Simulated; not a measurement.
Input and output of a single-point calculation on an ordered 8-atom cell of ZnSnN2 on the rocksalt lattice (P4/nmm) (it has left that coordination) (r2SCAN). The geometry is the r2SCAN minimum.

Input (YAML):
```yaml
crystal:
  lattice:
    - [3.1549593304, 0.0, 0.0]
    - [0.0, 3.1549593304, 0.0]
    - [0.0, 0.0, 9.1152605719]
  atoms:
    - { symbol: Zn, position: [0.5, 0.0, 0.9014799894] }
    - { symbol: "N", position: [0.5, 0.0, 0.133817808] }
    - { symbol: Zn, position: [0.0, 0.5, 0.0985200106] }
    - { symbol: "N", position: [0.0, 0.5, 0.3971487651] }
    - { symbol: Sn, position: [0.5, 0.0, 0.3591046631] }
    - { symbol: "N", position: [0.5, 0.0, 0.6028512349] }
    - { symbol: Sn, position: [0.0, 0.5, 0.6408953369] }
    - { symbol: "N", position: [0.0, 0.5, 0.866182192] }
kpoints:
  mp_grid: { grid: [8, 8, 4] }
  band_path:
    path:
      - [0.0, 0.0, 0.0]
      - [0.0, 0.5, 0.0]
      - [0.5, 0.5, 0.0]
      - [0.0, 0.0, 0.5]
      - [0.0, 0.5, 0.5]
      - [0.5, 0.5, 0.5]
      - [0.0, 0.45, 0.5]
    npoints: 1
hamiltonian:
  xc: r2scan
scf:
  occupations: { method: fermi_dirac, width: 0.02 }
  n_extra_bands: 6
output:
  forces: true
  stress: true
  eigenvalues: true
  write_density: true
  write_potential: true
  elf: true
  volumetric_format: npy
```

Command: `dft run input.yaml --threads 2 --pin off --max-ram 20275MiB --backend cpu --events-out ev --progress --plain --runs-dir out`. Wall time 11 s on 2 threads of AMD EPYC 7R13 Processor (Zen 3), on a shared host, load about 2.7 per core; peak host memory 0.86 GiB.

Q: What does the program print?

A: Main lines of the log:
```
scf.n_extra_bands = 6 over 36 filled bands (N_el = 72.0): the run solves 42 bands
Pseudopotential: Zn, paw, valence charge 12, recommended cutoff 500 eV (meta_gga)
Pseudopotential: N, paw, valence charge 5, recommended cutoff 500 eV (meta_gga)
Pseudopotential: Sn, paw, valence charge 14, recommended cutoff 500 eV (meta_gga)
Functional definition: r2SCAN
  parameter k0 = 0.174
  parameter k1 = 0.065
  parameter a1 = 4.9479
  exchange = r2scan_x(k0 = k0, k1 = k1, a1 = a1)
  correlation = r2scan_c
Crystal: 8 atoms, lattice volume = 90.731 Å³
Basis set: ecut = 500 eV, 2293 PW (Γ)
Symmetry: 16 space group operations
Space group: P4/nmm (ITA 129)
k-points: 45 of 256
SCF iter   1: HF=-20265.885414 eV  Δρ=1.92e-2  dr2=2.85e-1
SCF iter   2: HF=-20265.991412 eV  Δρ=7.34e-3  dr2=3.71e-2
SCF iter   3: HF=-20265.986255 eV  Δρ=5.09e-3  dr2=1.35e-2
SCF iter   4: HF=-20265.984600 eV  Δρ=9.80e-4  dr2=6.33e-4
SCF iter   5: HF=-20265.984617 eV  Δρ=3.89e-4  dr2=1.19e-4
SCF iter   6: HF=-20265.984645 eV  Δρ=1.65e-4  dr2=1.64e-5
SCF iter   7: HF=-20265.984650 eV  Δρ=2.01e-5  dr2=2.46e-7
SCF iter   8: HF=-20265.984650 eV  Δρ=7.08e-6  dr2=3.40e-8
SCF 1 converged in 8 iterations: F = -20265.984650 eV  dr2 = 3.40e-8
SCF converged after 8 iterations
Free energy (F): -20265.984650 eV
Internal energy: -20265.983988 eV  (E = F + TS)
E sigma→0 (E₀):  -20265.984319 eV
Entropy (-TS):   -0.000662 eV (-0.083 meV/atom)
Fermi energy:    13.411062 eV
--- Forces (eV/Å), atoms counted from 1 ---
  atom   1  Zn      0.00000      0.00000      0.00150
  atom   2  N       0.00000      0.00000    -0.00014
  atom   3  Zn      0.00000      0.00000    -0.00150
  atom   4  N       0.00000      0.00000      0.00034
  atom   5  Sn      0.00000      0.00000      0.00107
  atom   6  N       0.00000      0.00000    -0.00034
  atom   7  Sn      0.00000      0.00000    -0.00107
  atom   8  N       0.00000      0.00000      0.00014
--- Stress (GPa, compression-positive) ---
       -0.012852       0.000000       0.000000
        0.000000      -0.012852       0.000000
        0.000000       0.000000      -0.034075
  P = ⅓ Tr σ = -0.0199 GPa (-0.199 kbar)
```
Iteration counts and the last digits belong to this one run.

Levels at the listed points, from bands.tsv (eV from the Fermi energy, bands near the gap, counted from 0):
```tsv
# k_distance	band_31	band_32	band_33	band_34	band_35	band_36	band_37	band_38	band_39
# fermi_ev = 13.411062
# [0, 0, 0] at k_distance = 0.000000
# [0, 0.5, 0] at k_distance = 0.995763
# [0.5, 0.5, 0] at k_distance = 1.991527
# [0, 0, 0.5] at k_distance = 3.441311
# [0, 0.5, 0.5] at k_distance = 4.437074
# [0.5, 0.5, 0.5] at k_distance = 5.432837
# [0, 0.45, 0.5] at k_distance = 6.433567
# levels_relative_to = fermi_ev
0.000	-1.914	-1.914	-1.833	-0.916	-0.916	-0.299	0.959	3.512	3.732
0.996	-2.404	-1.441	-1.441	-0.057	-0.057	2.539	2.539	4.996	4.996
1.992	-4.820	-3.672	-3.672	-2.790	-2.790	0.444	0.444	4.096	4.096
3.441	-3.128	-1.851	-1.851	-0.928	-0.928	1.209	1.395	2.298	2.796
4.437	-2.637	-2.403	-2.403	-0.062	-0.062	3.285	3.285	3.988	3.988
5.433	-4.498	-3.596	-3.596	-2.917	-2.917	1.279	1.279	2.831	2.831
6.434	-2.472	-2.378	-2.276	-0.176	-0.015	3.103	3.246	4.110	4.128
```
In order the rows are Γ, X, M, Z, R, A, Z–R (0.90).

Planar averages along the third cell vector, from rho_z.tsv and v_z.tsv (valence density with its augmentation; electrostatic potential energy of an electron, of which only differences have a meaning):
```
z (Å)  ρ (e/Å³)  v_es (eV)
 0.00     0.197      12.25
 0.25     0.279      10.55
 0.63     1.110       5.76
 0.89     1.997       1.86
 1.14     1.487       0.53
 1.39     0.799       3.42
 1.77     0.355      11.78
 2.03     0.222      13.70
 2.28     0.191      12.17
 2.66     0.413       8.07
 2.91     0.918       7.93
 3.17     1.540       7.07
 3.42     1.663       3.84
 3.80     0.945       1.42
 4.05     0.530       5.67
 4.30     0.308      11.14
 4.68     0.260      12.45
 4.94     0.394       8.68
 5.19     0.716       3.01
 5.57     1.473       2.16
 5.82     1.695       5.66
 6.08     1.250       7.82
 6.33     0.626       7.79
 6.71     0.216      10.61
 6.96     0.195      13.25
 7.22     0.274      13.36
 7.60     0.612       6.13
 7.85     1.079       1.46
 8.10     1.894       0.70
 8.36     1.656       3.69
 8.74     0.408       9.20
 8.99     0.217      11.74
```

With r2SCAN the bands overlap by 0.28 eV (counted from 1, band 36 peaks at Z–R (0.90 of the way from Z) and band 37 bottoms out at Γ): no gap. The mean stress is close to zero (-0.02 GPa).

Note: simulated data, non-magnetic, for a generated structure that need not be the stable one.

No spin-orbit coupling is included; it can move band edges with weight on the heavy atoms by tenths of an eV.

Where bands overlap the cell is a metal at that level, and these k meshes limit energies, forces and stress. Overlaps of a few tenths of an eV in semilocal functionals can be an artefact that a hybrid or GW lifts.
